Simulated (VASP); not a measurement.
# AlP in VASP: relaxing the cell with several functionals, part 2 of 2

VASP 6.6.1, plane waves, PAW. The steps go on from the part before.

### 4 PBEsol: cell and atoms

The input, INCAR:

```
ENCUT = 600.000000
SIGMA = 0.020000
EDIFF = 1.00e-07
EDIFFG = -5.00e-03
GGA = PS
PREC = Accurate
IBRION = 2
ISIF = 3
ISMEAR = -1
NBANDS = 11
NELM = 120
NSW = 40
LASPH = .TRUE.
LCHARG = .FALSE.
LWAVE = .FALSE.
LREAL = .FALSE.
```

The input, KPOINTS:

```
KPOINTS created by Atomic Simulation Environment
0
Gamma
8 8 8
0 0 0
```

The input, POSCAR:

```
Al P
 1.0000000000000000
     0.0000000000000000    2.7537906549114881    2.7537906549114881
     2.7537906549114881   -0.0000000000000000    2.7537906549114881
     2.7537906549114881    2.7537906549114881    0.0000000000000000
 Al  P
   1   1
Cartesian
  0.0000000000000000  0.0000000000000000 -0.0000000000000000
  1.3768953274557441  1.3768953274557441  1.3768953274557441
```

Command:

```bash
mpirun -np 1 vasp_std
```

Standard output, without the iteration lines:

```text
POSCAR found type information on POSCAR AlP
 POSCAR found :  2 types and       2 ions
 -----------------------------------------------------------------------------
|                                                                             |
|                                                                             |
|     You enforced a specific xc type in the INCAR file but a different       |
|     I HOPE YOU KNOW WHAT YOU ARE DOING!                                     |
|                                                                             |
 -----------------------------------------------------------------------------

 LDA part: xc-table for (Slater+PW92), standard interpolation
 POSCAR, INCAR and KPOINTS ok, starting setup
 FFT: planning ... GRIDC
 FFT: planning ... GRID_SOFT
 FFT: planning ... GRID
 WAVECAR not read
 entering main loop
 curvature:   0.00 expect dE= 0.000E+00 dE for cont linesearch  0.000E+00
 search vector abs. value=  0.133E-01
 bond charge predicted
 trial-energy change:   -0.002794  1 .order   -0.002646   -0.013349    0.008057
 bond charge predicted
 curvature:  -0.31 expect dE=-0.853E-08 dE for cont linesearch -0.853E-08
 search vector abs. value=  0.275E-07
 reached required accuracy - stopping structural energy minimisation
```

OSZICAR:

```text
N       E                     dE             d eps       ncg     rms          rms(c)
DAV:   1     0.142017775620E+02    0.14202E+02   -0.33988E+03   638   0.634E+02
DAV:   2    -0.102191921390E+02   -0.24421E+02   -0.23310E+02   852   0.950E+01
DAV:   3    -0.113387399990E+02   -0.11195E+01   -0.11177E+01   805   0.198E+01
DAV:   4    -0.113495811736E+02   -0.10841E-01   -0.10840E-01   801   0.236E+00
DAV:   5    -0.113497717789E+02   -0.19061E-03   -0.19060E-03   794   0.296E-01    0.426E+00
DAV:   6    -0.110446667919E+02    0.30510E+00   -0.58226E-01   730   0.278E+00    0.261E+00
DAV:   7    -0.109938928714E+02    0.50774E-01   -0.19890E-01   774   0.177E+00    0.125E+00
DAV:   8    -0.109913233934E+02    0.25695E-02   -0.13689E-02   753   0.553E-01    0.178E-01
DAV:   9    -0.109912177852E+02    0.10561E-03   -0.83438E-04   751   0.151E-01    0.704E-02
DAV:  10    -0.109912723189E+02   -0.54534E-04   -0.74980E-05   722   0.451E-02    0.128E-02
DAV:  11    -0.109912778192E+02   -0.55002E-05   -0.88318E-06   796   0.161E-02    0.789E-03
DAV:  12    -0.109912781788E+02   -0.35962E-06   -0.87359E-07   740   0.473E-03    0.223E-03
DAV:  13    -0.109912781762E+02    0.25776E-08   -0.28828E-08   480   0.103E-03
   1 F= -.10991278E+02 E0= -.10991278E+02  d E =-.109913E+02
       N       E                     dE             d eps       ncg     rms          rms(c)
DAV:   1    -0.110061479698E+02   -0.14870E-01   -0.28129E-01   710   0.246E+00    0.605E-01
DAV:   2    -0.109962033563E+02    0.99446E-02   -0.22004E-02   713   0.653E-01    0.338E-01
DAV:   3    -0.109942301623E+02    0.19732E-02   -0.74298E-03   740   0.357E-01    0.104E-01
DAV:   4    -0.109941225576E+02    0.10760E-03   -0.21684E-04   749   0.801E-02    0.888E-02
DAV:   5    -0.109940716343E+02    0.50923E-04   -0.53526E-05   731   0.331E-02    0.348E-02
DAV:   6    -0.109940716909E+02   -0.56608E-07   -0.40676E-06   803   0.109E-02    0.109E-02
DAV:   7    -0.109940721164E+02   -0.42557E-06   -0.42989E-07   713   0.318E-03    0.327E-03
DAV:   8    -0.109940720694E+02    0.47041E-07   -0.20496E-08   394   0.768E-04
   2 F= -.10994072E+02 E0= -.10994072E+02  d E =-.279389E-02
       N       E                     dE             d eps       ncg     rms          rms(c)
DAV:   1    -0.109971928225E+02   -0.31207E-02   -0.37517E-02   710   0.889E-01    0.220E-01
DAV:   2    -0.109958464431E+02    0.13464E-02   -0.30510E-03   716   0.242E-01    0.123E-01
DAV:   3    -0.109955799475E+02    0.26650E-03   -0.98229E-04   729   0.130E-01    0.348E-02
DAV:   4    -0.109955618037E+02    0.18144E-04   -0.29323E-05   749   0.293E-02    0.299E-02
DAV:   5    -0.109955522183E+02    0.95854E-05   -0.73623E-06   728   0.123E-02    0.121E-02
DAV:   6    -0.109955515618E+02    0.65651E-06   -0.47200E-07   768   0.382E-03    0.399E-03
DAV:   7    -0.109955514265E+02    0.13525E-06   -0.53151E-08   414   0.111E-03    0.115E-03
DAV:   8    -0.109955514465E+02   -0.19981E-07   -0.43364E-09   373   0.413E-04
   3 F= -.10995551E+02 E0= -.10995551E+02  d E =-.427327E-02
```

OUTCAR, selected sections:

```text
k-points           NKPTS =     29   k-points in BZ     NKDIM =     29   number of bands    NBANDS=     11

   NELECT =       8.0000    total number of electrons

   dimension x,y,z NGX =    32 NGY =   32 NGZ =   32
   dimension x,y,z NGXF=    64 NGYF=   64 NGZF=   64

  energy-cutoff  :      600.00
  volume of cell :       40.95
      direct lattice vectors                 reciprocal lattice vectors
     0.000000000  2.735724535  2.735724535    -0.182766939  0.182766939  0.182766939
     2.735724535  0.000000000  2.735724535     0.182766939 -0.182766939  0.182766939
     2.735724535  2.735724535  0.000000000     0.182766939  0.182766939 -0.182766939

 k-points in reciprocal lattice and weights: KPOINTS created by Atomic Simulation Env
   0.00000000  0.00000000  0.00000000       0.002
   0.12500000  0.00000000  0.00000000       0.016
   0.25000000  0.00000000  0.00000000       0.016
   0.37500000  0.00000000  0.00000000       0.016
   0.50000000  0.00000000  0.00000000       0.008
   0.12500000  0.12500000  0.00000000       0.012
   0.25000000  0.12500000  0.00000000       0.047
   0.37500000  0.12500000  0.00000000       0.047
[... 21 more k-points ...]

 E-fermi :   4.8548

 k-point     1 :       0.0000    0.0000    0.0000
  band No.  band energies     occupation
      1      -7.0137      2.00000
      2       4.4777      2.00000
      3       4.4777      2.00000
      4       4.4777      2.00000
      5       7.6283      0.00000
      6       8.9812      0.00000
      7       8.9812      0.00000
      8       8.9812      0.00000
      9      13.2728      0.00000
     10      13.2728      0.00000
     11      14.5295      0.00000

 k-point     2 :       0.1250    0.0000    0.0000
  band No.  band energies     occupation
      1      -6.8413      2.00000
      2       3.2380      2.00000
      3       4.3288      2.00000
      4       4.3288      2.00000
      5       8.0723      0.00000
      6       9.2645      0.00000
      7       9.2645      0.00000
      8       9.4780      0.00000
      9      12.7631      0.00000
     10      12.7631      0.00000
     11      15.1721      0.00000

 k-point     3 :       0.2500    0.0000    0.0000
  band No.  band energies     occupation
      1      -6.3559      2.00000
      2       1.2824      2.00000
      3       4.0340      2.00000
      4       4.0340      2.00000
      5       7.7005      0.00000
      6       9.5651      0.00000
      7       9.5651      0.00000
      8      11.2806      0.00000
      9      12.7323      0.00000
     10      12.7323      0.00000
     11      14.6303      0.00000

 k-point     4 :       0.3750    0.0000    0.0000
  band No.  band energies     occupation
      1      -5.7023      2.00000
      2      -0.3615      2.00000
      3       3.7989      2.00000
      4       3.7989      2.00000
      5       7.3233      0.00000
      6       9.3691      0.00000
      7       9.3691      0.00000
      8      12.4595      0.00000
      9      14.1266      0.00000
     10      14.1266      0.00000
     11      14.9259      0.00000

 k-point     5 :       0.5000    0.0000    0.0000
  band No.  band energies     occupation
      1      -5.3308      2.00000
      2      -1.0753      2.00000
      3       3.7137      2.00000
      4       3.7137      2.00000
      5       7.1875      0.00000
      6       9.2242      0.00000
      7       9.2242      0.00000
      8      12.5408      0.00000
      9      15.9715      0.00000
     10      15.9715      0.00000
     11      16.1151      0.00000

 k-point     6 :       0.1250    0.1250    0.0000
  band No.  band energies     occupation
      1      -6.7835      2.00000
      2       3.3492      2.00000
      3       4.0019      2.00000
      4       4.0019      2.00000
      5       8.3515      0.00000
      6       8.7449      0.00000
      7       9.7692      0.00000
      8       9.7692      0.00000
      9      11.8253      0.00000
     10      13.5681      0.00000
     11      15.6264      0.00000

[... the tables of k-points 7 to 29 left out ...]

  Total        0.0006149      0.0006149      0.0006149      0.0000000      0.0000000     -0.0000000
  in kB        0.0240592      0.0240592      0.0240592      0.0000000      0.0000000     -0.0000000
  external PRESSURE =       0.0240592 kB  Pullay stress =       0.0000000 kB

 POSITION                                       TOTAL-FORCE (eV/Angst)
 -----------------------------------------------------------------------------------
      0.00000      0.00000      0.00000         0.000000      0.000000      0.000000
      1.36786      1.36786      1.36786        -0.000000     -0.000000     -0.000000
 -----------------------------------------------------------------------------------
    total drift:                               -0.000000     -0.000000     -0.000000

  FREE ENERGIE OF THE ION-ELECTRON SYSTEM (eV)
  ---------------------------------------------------
  free  energy   TOTEN  =       -10.9955514465 eV

  energy  without entropy=      -10.9955514465  energy(sigma->0) =      -10.99555145
```

CONTCAR

```
Al P
   1.00000000000000
     0.0000000000000000    2.7357245346837238    2.7357245346837238
     2.7357245346837238    0.0000000000000000    2.7357245346837238
     2.7357245346837238    2.7357245346837238    0.0000000000000000
  Al              P
     1     1
Direct
     0.0000000000000000    0.0000000000000000    0.0000000000000000
     0.2500000000000000    0.2500000000000000    0.2500000000000000

  0.00000000E+00  0.00000000E+00  0.00000000E+00
  0.00000000E+00  0.00000000E+00  0.00000000E+00
```

Hardware: 1 MPI rank of Intel Xeon Platinum 8488C, shared host.

The path of the relaxation:

| step | energy change (meV/atom) | largest force (eV/Å) | pressure (GPa) | volume (Å³/atom) |
| --- | --- | --- | --- | --- |
| 1 | 0.0 | 0.0000 | -1.65 | 20.883 |
| 2 | -1.4 | 0.0000 | 1.03 | 20.241 |
| 3 | -2.1 | 0.0000 | 0.00 | 20.475 |

|  | before | after | change |
| --- | --- | --- | --- |
| a (Å) | 5.508 | 5.471 | -0.66 % |
| volume (Å³/atom) | 20.883 | 20.475 | -1.96 % |
| shortest distance (Å) | 2.385 | 2.369 | -0.66 % |
| space group | F-43m | F-43m | same |

### 5 LDA: cell and atoms

INCAR: that of step 4 with these lines changed.

```diff
@@ -4,3 +4,3 @@
 EDIFFG = -5.00e-03
-GGA = PS
+GGA = CA
 PREC = Accurate
```

KPOINTS is that of step 4.

POSCAR is that of step 4.

The run uses the recommended LDA PAW datasets (8 valence electrons a neutral cell).

Command:

```bash
mpirun -np 1 vasp_std
```

The first run moved the cell so far that it was started again from its end, on a fresh basis. The second run's POSCAR:

```
Al P
 1.0000000000000000
    -0.0000000000000000    2.7176530031540378    2.7176530031540378
     2.7176530031540378    0.0000000000000000    2.7176530031540378
     2.7176530031540378    2.7176530031540378    0.0000000000000000
 Al  P
   1   1
Cartesian
  0.0000000000000000  0.0000000000000000  0.0000000000000000
  1.3588265015770189  1.3588265015770189  1.3588265015770189
```

The files below are the second run's.

Standard output, without the iteration lines:

```text
POSCAR found type information on POSCAR AlP
 POSCAR found :  2 types and       2 ions
 LDA part: xc-table for (Slater(with rela. corr.)+CA(PZ))
 , standard interpolation
 POSCAR, INCAR and KPOINTS ok, starting setup
 FFT: planning ... GRIDC
 FFT: planning ... GRID_SOFT
 FFT: planning ... GRID
 WAVECAR not read
 WARNING: random wavefunctions but no delay for mixing, default for NELMDL
 entering main loop
 curvature:   0.00 expect dE= 0.000E+00 dE for cont linesearch  0.000E+00
 search vector abs. value=  0.283E-06
 reached required accuracy - stopping structural energy minimisation
```

OSZICAR:

```text
N       E                     dE             d eps       ncg     rms          rms(c)
DAV:   1     0.135056951360E+02    0.13506E+02   -0.34296E+03   638   0.637E+02
DAV:   2    -0.108111604616E+02   -0.24317E+02   -0.23236E+02   819   0.945E+01
DAV:   3    -0.118413360167E+02   -0.10302E+01   -0.10275E+01   814   0.193E+01
DAV:   4    -0.118498246030E+02   -0.84886E-02   -0.84877E-02   781   0.205E+00
DAV:   5    -0.118499319095E+02   -0.10731E-03   -0.10730E-03   814   0.228E-01    0.469E+00
DAV:   6    -0.114834742214E+02    0.36646E+00   -0.69332E-01   730   0.306E+00    0.292E+00
DAV:   7    -0.114177766795E+02    0.65698E-01   -0.22681E-01   771   0.188E+00    0.144E+00
DAV:   8    -0.114127252926E+02    0.50514E-02   -0.17297E-02   737   0.611E-01    0.180E-01
DAV:   9    -0.114125592812E+02    0.16601E-03   -0.12044E-03   741   0.176E-01    0.572E-02
DAV:  10    -0.114125711310E+02   -0.11850E-04   -0.41474E-05   774   0.337E-02    0.207E-02
DAV:  11    -0.114125742192E+02   -0.30882E-05   -0.68130E-06   728   0.140E-02    0.147E-02
DAV:  12    -0.114125739224E+02    0.29685E-06   -0.12480E-06   768   0.471E-03    0.639E-04
DAV:  13    -0.114125739284E+02   -0.60061E-08   -0.46703E-08   442   0.127E-03
   1 F= -.11412574E+02 E0= -.11412574E+02  d E =-.114126E+02
```

From OUTCAR:

```text
k-points           NKPTS =     29   k-points in BZ     NKDIM =     29   number of bands    NBANDS=     11

   NELECT =       8.0000    total number of electrons

   dimension x,y,z NGX =    32 NGY =   32 NGZ =   32
   dimension x,y,z NGXF=    64 NGYF=   64 NGZF=   64

  energy-cutoff  :      600.00
  volume of cell :       40.14
      direct lattice vectors                 reciprocal lattice vectors
     0.000000000  2.717653003  2.717653003    -0.183982282  0.183982282  0.183982282
     2.717653003  0.000000000  2.717653003     0.183982282 -0.183982282  0.183982282
     2.717653003  2.717653003  0.000000000     0.183982282  0.183982282 -0.183982282

 k-points in reciprocal lattice and weights: KPOINTS created by Atomic Simulation Env
   0.00000000  0.00000000  0.00000000       0.002
   0.12500000  0.00000000  0.00000000       0.016
   0.25000000  0.00000000  0.00000000       0.016
   0.37500000  0.00000000  0.00000000       0.016
   0.50000000  0.00000000  0.00000000       0.008
   0.12500000  0.12500000  0.00000000       0.012
   0.25000000  0.12500000  0.00000000       0.047
   0.37500000  0.12500000  0.00000000       0.047
[... 21 more k-points ...]

 E-fermi :   4.9504

 k-point     1 :       0.0000    0.0000    0.0000
  band No.  band energies     occupation
      1      -7.0076      2.00000
      2       4.5760      2.00000
      3       4.5760      2.00000
      4       4.5760      2.00000
      5       7.8110      0.00000
      6       9.0673      0.00000
      7       9.0673      0.00000
      8       9.0673      0.00000
      9      13.4041      0.00000
     10      13.4041      0.00000
     11      14.6557      0.00000

 k-point     2 :       0.1250    0.0000    0.0000
  band No.  band energies     occupation
      1      -6.8315      2.00000
      2       3.3249      2.00000
      3       4.4241      2.00000
      4       4.4241      2.00000
      5       8.2171      0.00000
      6       9.3552      0.00000
      7       9.3552      0.00000
      8       9.6054      0.00000
      9      12.8873      0.00000
     10      12.8873      0.00000
     11      15.3027      0.00000

 k-point     3 :       0.2500    0.0000    0.0000
  band No.  band energies     occupation
      1      -6.3347      2.00000
      2       1.3415      2.00000
      3       4.1243      2.00000
      4       4.1243      2.00000
      5       7.8147      0.00000
      6       9.6591      0.00000
      7       9.6591      0.00000
      8      11.4448      0.00000
      9      12.8552      0.00000
     10      12.8552      0.00000
     11      14.7707      0.00000

 k-point     4 :       0.3750    0.0000    0.0000
  band No.  band energies     occupation
      1      -5.6621      2.00000
      2      -0.3333      2.00000
      3       3.8860      2.00000
      4       3.8860      2.00000
      5       7.4314      0.00000
      6       9.4587      0.00000
      7       9.4587      0.00000
      8      12.6129      0.00000
      9      14.2646      0.00000
     10      14.2646      0.00000
     11      15.0833      0.00000

 k-point     5 :       0.5000    0.0000    0.0000
  band No.  band energies     occupation
      1      -5.2763      2.00000
      2      -1.0655      2.00000
      3       3.7998      2.00000
      4       3.7998      2.00000
      5       7.2941      0.00000
      6       9.3112      0.00000
      7       9.3112      0.00000
      8      12.6823      0.00000
      9      16.1245      0.00000
     10      16.1245      0.00000
     11      16.2803      0.00000

 k-point     6 :       0.1250    0.1250    0.0000
  band No.  band energies     occupation
      1      -6.7725      2.00000
      2       3.4448      2.00000
      3       4.0898      2.00000
      4       4.0898      2.00000
      5       8.4304      0.00000
      6       8.9223      0.00000
      7       9.8681      0.00000
      8       9.8681      0.00000
      9      11.9405      0.00000
     10      13.7031      0.00000
     11      15.7638      0.00000

[... the tables of k-points 7 to 29 left out ...]

  Total       -0.0019772     -0.0019772     -0.0019772     -0.0000000      0.0000000     -0.0000000
  in kB       -0.0789147     -0.0789147     -0.0789147     -0.0000000      0.0000000     -0.0000000
  external PRESSURE =      -0.0789147 kB  Pullay stress =       0.0000000 kB

 POSITION                                       TOTAL-FORCE (eV/Angst)
 -----------------------------------------------------------------------------------
      0.00000      0.00000      0.00000         0.000000      0.000000      0.000000
      1.35883      1.35883      1.35883        -0.000000     -0.000000     -0.000000
 -----------------------------------------------------------------------------------
    total drift:                                0.000000      0.000000      0.000000

  FREE ENERGIE OF THE ION-ELECTRON SYSTEM (eV)
  ---------------------------------------------------
  free  energy   TOTEN  =       -11.4125739284 eV

  energy  without entropy=      -11.4125739283  energy(sigma->0) =      -11.41257393
```

CONTCAR

```
Al P
   1.00000000000000
     0.0000000000000000    2.7176530031540378    2.7176530031540378
     2.7176530031540378    0.0000000000000000    2.7176530031540378
     2.7176530031540378    2.7176530031540378    0.0000000000000000
  Al              P
     1     1
Direct
     0.0000000000000000    0.0000000000000000    0.0000000000000000
     0.2500000000000000    0.2500000000000000    0.2500000000000000

  0.00000000E+00  0.00000000E+00  0.00000000E+00
  0.00000000E+00  0.00000000E+00  0.00000000E+00
```

Hardware: 1 MPI rank of Intel Xeon Platinum 8488C, shared host.

|  | before | after | change |
| --- | --- | --- | --- |
| a (Å) | 5.508 | 5.435 | -1.31 % |
| volume (Å³/atom) | 20.883 | 20.072 | -3.89 % |
| shortest distance (Å) | 2.385 | 2.354 | -1.31 % |
| space group | F-43m | F-43m | same |

### 6 Results

The summary covers parts 1 to 2.

```
 level  a (Å)  volume (Å³/atom)  space group  unnamed: volume (Å³/atom)
   PBE  5.506            20.864        F-43m                    20.883
r2SCAN  5.472            20.483        F-43m                    20.554
PBEsol  5.471            20.475        F-43m                    20.463
   LDA  5.435            20.072        F-43m                    20.060
```

What this shows: The PBE run changed the volume by +22.6 % from its own start of 17.02 Å³/atom. The volume spreads over 3.9 %, from LDA to PBE. LDA's volume lies 3.8 % below PBE's. A measured a is 5.4635 Å (298 K; a printed reference work, textbook); the misses are PBE +0.8 %, r2SCAN +0.2 %, PBEsol +0.1 %, LDA -0.5 %. The two programs differ by at most 0.35 % in volume, much less than the spread of the functionals. Each program uses its own PAW datasets and cutoff. LDA means the Perdew–Zunger form in VASP and the Perdew–Wang form in the unnamed code.

Wall times with 2 atoms in the input: PBE relaxation, 11 s; LDA relaxation, 16 s; PBEsol relaxation, 21 s; r2SCAN relaxation, 79 s. They ran on one MPI rank of Intel Xeon Platinum 8488C. The times give a sense of scale, and aren't a controlled comparison. The machines were shared with other jobs.
